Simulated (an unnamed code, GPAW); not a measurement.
ZrO2: PBE in single-zeta orbitals, run from Python

These are simulated results from GPAW 26.7.0, not measurements. The cell was built from a prototype and was relaxed with r2SCAN in plane waves (unnamed code). It may be hypothetical. It is a single sheet, repeated along a and b, with vacuum along c. All runs are without spin polarisation.

In-plane lattice: a = 3.131 Å, b = 3.131 Å, γ = 120.0°; thickness between the outer nuclei 2.31 Å. Around Zr lie 6 O at 2.15 Å; around O lie 3 Zr at 2.15 Å.

The basis is minimal: single zeta, one radial function for each shell that the log's basis lists. It describes the filled bands fairly and the empty ones poorly.

run.py reads:

```python
import json
from ase import Atoms
from gpaw import GPAW, PW, FermiDirac

atoms = Atoms(['Zr', 'O', 'O'],
              cell=[[3.130899, -0.0, 0.0], [-1.56545, 2.711438, -0.0], [0.0, -0.0, 29.691257]],
              scaled_positions=[[0.333333, 0.666667, 0.30312], [0.666667, 0.333333, 0.342049], [0.666667, 0.333333, 0.26419]],
              pbc=True)
calc = GPAW(mode='lcao', basis='sz(dzp)', h=0.2, xc='PBE', kpts={'size': (6, 6, 1), 'gamma': True},
            occupations=FermiDirac(0.02), maxiter=100, legacy_gpaw=True, txt='gpaw.txt')
atoms.calc = calc
res = {'energy': atoms.get_potential_energy(force_consistent=True)}
res['electrons'] = calc.get_number_of_electrons()
res['k'] = calc.get_ibz_k_points().tolist()
res['levels'] = [calc.get_eigenvalues(kpt=i).tolist() for i in range(len(res['k']))]
points = [[0.0, 0.0, 0.0], [0.5, 0.0, 0.0], [0.333333, 0.333333, 0.0], [0.15625, 0.161458, 0.0], [0.265625, 0.265625, 0.0], [0.233333, 0.233333, 0.0]]
bands = calc.fixed_density(kpts=points, symmetry='off', txt='bands.txt')
res['points'] = [bands.get_eigenvalues(kpt=i).tolist() for i in range(len(points))]
json.dump(res, open('results.json', 'w'))
print('free energy (eV):', round(res['energy'], 5))
```

Command: `python run.py`.

The log gpaw.txt, trimmed of paths, versions and times, then the last line on the terminal. An iter line gives the energy in eV and the logarithms of the changes of orbitals (plane waves alone) and density (c: converged):

```
___ ___ ___ _ _ _
 |   |   |_  | | | |

 | | | | | . | | | |

 |__ |  _|___|_____|  26.7.0
 |___|_|

Input parameters:
  basis: sz(dzp)
  h: 0.2
  kpts: {gamma: True,
         size: (6, 6, 1)}
  maxiter: 100
  mode: lcao
  occupations: {fixmagmom: False,
                name: fermi-dirac,
                width: 0.02}
  xc: PBE

System changes: positions, numbers, cell, pbc, initial_charges, initial_magmoms

Initialize ...

species:
  Zr:
    name:    Zirconium
    Z:       40.0
    valence: 12
    core:    28
    charge:  0.0  # [|e|]
    compensation charges:
      type: gauss
      rc: 0.40  # [Å]
      lmax: 2
    cutoffs:
      filter: 2.39  # [Å]
      core: 1.59  # [Å]
    projectors
    | kind |    occ | energy [eV] | rcut [Å] |

    |------|--------|-------------|----------|

    |   4s |  2.000 |     -54.478 |    1.323 |

    |   5s |  2.000 |      -4.438 |    1.323 |

    |   4p |  6.000 |     -32.467 |    1.334 |

    |   5p |  0.000 |      -1.470 |    1.334 |

    |   4d |  2.000 |      -3.600 |    1.244 |

    |    d |        |      23.611 |    1.244 |

    LCAO basis set for Zr:
      Name: sz(dzp)
      Number of radial functions: 5
      Number of spherical harmonics: 13
        l=0, rc=3.8594 Bohr: 4s-sz confined orbital
        l=0, rc=10.2031 Bohr: 5s-sz confined orbital
        l=1, rc=4.4531 Bohr: 4p-sz confined orbital
        l=1, rc=13.3594 Bohr: 5p-sz confined orbital
        l=2, rc=7.9062 Bohr: 4d-sz confined orbital
      Number of RI-basis functions 0

  O:
    name:    Oxygen
    Z:       8.0
    valence: 6
    core:    2
    charge:  0.0  # [|e|]
    compensation charges:
      type: gauss
      rc: 0.21  # [Å]
      lmax: 2
    cutoffs:
      filter: 1.17  # [Å]
      core: 0.83  # [Å]
    projectors
    | kind |    occ | energy [eV] | rcut [Å] |

    |------|--------|-------------|----------|

    |   2s |  2.000 |     -23.961 |    0.688 |

    |   2p |  4.000 |      -9.029 |    0.598 |

    |    s |        |       3.251 |    0.688 |

    |    p |        |      18.182 |    0.598 |

    |    d |        |       0.000 |    0.619 |

    LCAO basis set for O:
      Name: sz(dzp)
      Number of radial functions: 2
      Number of spherical harmonics: 4
        l=0, rc=4.3438 Bohr: 2s-sz confined orbital
        l=1, rc=5.3906 Bohr: 2p-sz confined orbital
      Number of RI-basis functions 0

Reference energy: -101975.275837  # eV

Spin-paired calculation

Convergence criteria:
 Maximum [total energy] change in last 3 cyles: 0.0005 eV / valence electron
 Maximum integral of absolute [dens]ity change: 0.0001 electrons / valence electron
 Maximum integral of absolute [eigenst]ate change: 4e-08 eV^2 / valence electron
 Maximum number of scf [iter]ations: 100
 (Square brackets indicate name in SCF output, whereas a 'c' in
 the SCF output indicates the quantity has converged.)

Symmetries present (total): 1

  ( 1  0  0)
  ( 0  1  0)
  ( 0  0  1)

36 k-points: 6 x 6 x 1 Monkhorst-Pack grid + [1/12,1/12,0.000000]
20 k-points in the irreducible part of the Brillouin zone
       k-points in crystal coordinates                weights
   0:     0.00000000    0.00000000    0.00000000          1/36
   1:     0.00000000    0.16666667    0.00000000          2/36
   2:     0.00000000    0.33333333    0.00000000          2/36
   3:     0.00000000    0.50000000    0.00000000          1/36
   4:     0.16666667   -0.33333333    0.00000000          2/36
   5:     0.16666667   -0.16666667    0.00000000          2/36
   6:     0.16666667    0.00000000    0.00000000          2/36
   7:     0.16666667    0.16666667    0.00000000          2/36
   8:     0.16666667    0.33333333    0.00000000          2/36
   9:     0.16666667    0.50000000    0.00000000          2/36
          ...
  19:     0.50000000    0.50000000    0.00000000          1/36

Wave functions: LCAO
  Diagonalizer: Serial LAPACK
  Atomic Correction: dense with blas
  Data-type: complex

Occupation numbers: Fermi-Dirac:
  width: 0.0200  # eV

Eigensolver
   LCAO using direct dense diagonalizer

Densities:
  Coarse grid: 12*12*148 grid
  Fine grid: 24*24*296 grid
  Total Charge: 0.000000

Density mixing:
  Method: separate
  Backend: msr1
  Linear mixing parameter: 0.05
  old densities: 10
  Width of damping distribution: 1.1
  Damping of long wavelength oscillations: 20

Hamiltonian:
  XC and Coulomb potentials evaluated on a 24*24*296 grid
  Using the PBE Exchange-Correlation functional
  Interpolation: tri-quintic (5. degree polynomial)
  Poisson solver: FastPoissonSolver using
    Stencil: 8*3+1=25 point O(h^6) finite-difference Laplacian
    FFT axes: [np.int64(0), np.int64(1), np.int64(2)]
    FST axes: []

XC parameters: PBE with 2 nearest neighbor stencil

Total number of cores used: 1

Number of atoms: 3
Number of atomic orbitals: 21
Number of bands in calculation: 19
Number of valence electrons: 24
Bands to converge: occupied
Positions:
   0 Zr    -0.000002    1.807626    9.000014    ( 0.0000,  0.0000,  0.0000)
   1 O      1.565451    0.903812   10.155865    ( 0.0000,  0.0000,  0.0000)
   2 O      1.565451    0.903812    7.844133    ( 0.0000,  0.0000,  0.0000)

Unit cell:
           periodic     x           y           z      points  spacing
  1. axis:    yes    3.130899   -0.000000    0.000000    12     0.2260
  2. axis:    yes   -1.565450    2.711438   -0.000000    12     0.2260
  3. axis:    yes    0.000000   -0.000000   29.691257   148     0.2006

  Lengths:   3.130899   3.130899  29.691257
  Angles:   90.000000  90.000000 120.000009

Effective grid spacing dv^(1/3) = 0.2278

iter:   1   -24.737413        c
iter:   2   -23.757095        c -0.94
iter:   3   -21.693611        c -1.01
iter:   4   -21.626593        c -1.60
iter:   5   -21.632085        c -1.73
iter:   6   -21.617215        c -2.11
iter:   7   -21.616760        c -2.87
iter:   8   -21.616920c       c -3.04
iter:   9   -21.616670c       c -3.01
iter:  10   -21.616668c       c -4.21c

Converged after 10 iterations.

Energy contributions relative to reference atoms: (reference = -101975.275837)

Kinetic:        +27.928099
Potential:      -28.417071
External:        +0.000000
XC:             -22.708837
Entropy (-ST):   -0.000000
Local:           +1.581141
SIC:             +0.000000
--------------------------
Free energy:    -21.616668
Extrapolated:   -21.616668

Showing only first 2 kpts
 Kpt  Band  Eigenvalues  Occupancy
  0    10     -8.49160    2.00000
  0    11     -6.58280    2.00000
  0    12     -2.48109    0.00000
  0    13     -1.28091    0.00000

  1    10     -8.74171    2.00000
  1    11     -6.42022    2.00000
  1    12     -3.63823    0.00000
  1    13     -1.27443    0.00000

Fermi level: -5.88525

Gap: 0.941 eV
Transition (v -> c):
  (s=0, k=19, n=11, [0.50, 0.50, 0.00]) -> (s=0, k=14, n=12, [0.33, 0.33, 0.00])
Direct/indirect transitions are different
Direct gap: 1.140 eV
Transition at: (s=0, k=14, n=11, [0.33, 0.33, 0.00])

free energy (eV): -21.61667
```

The gap in the log is over the mesh alone; results.json adds the listed points. PBE in single-zeta orbitals gives a gap of 0.94 eV. On the same cell, plane-wave PBE (unnamed code, 12×12×1 k points and the special points) gives a gap of 1.72 eV and r2SCAN a gap of 2.13 eV; on shared hosts these took about 11 and 26 core-seconds on the 3-atom cell. Semilocal gaps usually lie below measured ones.
